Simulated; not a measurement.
The calculation used an electronic-structure code, DFT PBE, scalar-relativistic, plane waves, PAW, and for the lanthanide a 4f-in-core norm-conserving potential. Settings: cutoff 660 eV, Γ-centred meshes spaced at most about 0.3 Å⁻¹, and about 0.25 Å⁻¹ or finer for metals (2π included), Gaussian smearing. No spin polarisation.

All energies are static (0 K, no zero-point motion).

Compare these two cells of Pr₂F, each relaxed at this level.

1.

```cif
data_structure
_symmetry_space_group_name_H-M 'Fm-3m'
_symmetry_Int_Tables_number 225
_cell_length_a 6.7043
_cell_length_b 6.7043
_cell_length_c 6.7043
_cell_angle_alpha 90.000
_cell_angle_beta 90.000
_cell_angle_gamma 90.000
_cell_volume 301.34
loop_
_atom_site_label
_atom_site_type_symbol
_atom_site_symmetry_multiplicity
_atom_site_Wyckoff_symbol
_atom_site_fract_x
_atom_site_fract_y
_atom_site_fract_z
_atom_site_occupancy
Pr1 Pr 8 c 0.25000 0.75000 0.75000 1
F1 F 4 a 0.00000 0.00000 0.00000 1
```

2.

```cif
data_structure
_symmetry_space_group_name_H-M 'I4/mcm'
_symmetry_Int_Tables_number 140
_cell_length_a 7.0031
_cell_length_b 7.0031
_cell_length_c 5.9297
_cell_angle_alpha 90.000
_cell_angle_beta 90.000
_cell_angle_gamma 90.000
_cell_volume 290.82
loop_
_atom_site_label
_atom_site_type_symbol
_atom_site_symmetry_multiplicity
_atom_site_Wyckoff_symbol
_atom_site_fract_x
_atom_site_fract_y
_atom_site_fract_z
_atom_site_occupancy
Pr1 Pr 8 h 0.66274 0.16274 0.00000 1
F1 F 4 a 0.00000 0.00000 0.75000 1
```

Question: Which would you expect to be lower, and how large is the difference?

Answer: Cell 2 is lower, by 0.39 eV/atom. Cell 1 has the anti-fluorite type, space group Fm-3m (No. 225), 25.1 Å³/atom and no gap on its mesh; cell 2 has space group I4/mcm (No. 140), 24.2 Å³/atom and no gap. The denser one is the lower, and pressure would at first widen the difference. In cell 1, Pr has 4 F at 2.90 Å and 6 Pr at 3.35 Å; F is surrounded by 8 Pr at 2.90 Å. In cell 2, Pr has 4 F at 3.01 Å, 1 Pr at 3.22 Å, 2 Pr at 3.43 Å and 8 Pr at 3.71–3.74 Å; F is surrounded by 2 F at 2.96 Å and 8 Pr at 3.01 Å. Both come from invented guesses. The lowest form computed isn't among them: it has the cuprite type, space group Pn-3m (No. 224), 28.8 Å³/atom and lies 0.35 eV/atom below the best shown.

In Fm-3m an odd number of valence electrons (the lanthanide is held trivalent, its 4f shell in the core) allows no gap without spin; another valence of the lanthanide, a larger cell or a magnetic state could open one. Cells relaxed within their symmetry can be saddle points. Some structure types and database cells were kept out of the candidates from the start, so a known form may be missing.

The lanthanide is trivalent by construction, without f bands, f moments or other valences.
